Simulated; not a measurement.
Equation of state of yttrium, hcp

Level of theory: DFT, BLYP, plane waves (420 eV) with PAW, scalar-relativistic. (PAW data from PBE, frozen cores regenerated.)

The cell is scaled uniformly from the relaxed one, with fractional coordinates and shape fixed. Energies are extrapolated to zero smearing, pressures are those at the given smearing. Magnetic state: spin not included.

```tsv
V (Å³/atom)	E − E₀ (meV/atom)	P (GPa)
29.748	67.3	6.03
31.100	27.6	3.67
32.453	6.1	1.68
33.805	0.0	0.00
35.157	7.1	-1.42
36.509	25.1	-2.61
37.861	52.5	-3.61
```

Task: Fit a third-order Birch-Murnaghan equation.

Result: V₀ = 33.72 Å³/atom, B₀ = 39 GPa, B₀′ = 3.2.

Run times: 7 timed runs behind this (BLYP equation of state; inputs of 2 atoms) took 6.3 to 12 s of wall time each (median 8.8 s), on one thread (processor not recorded). The program was a development build.
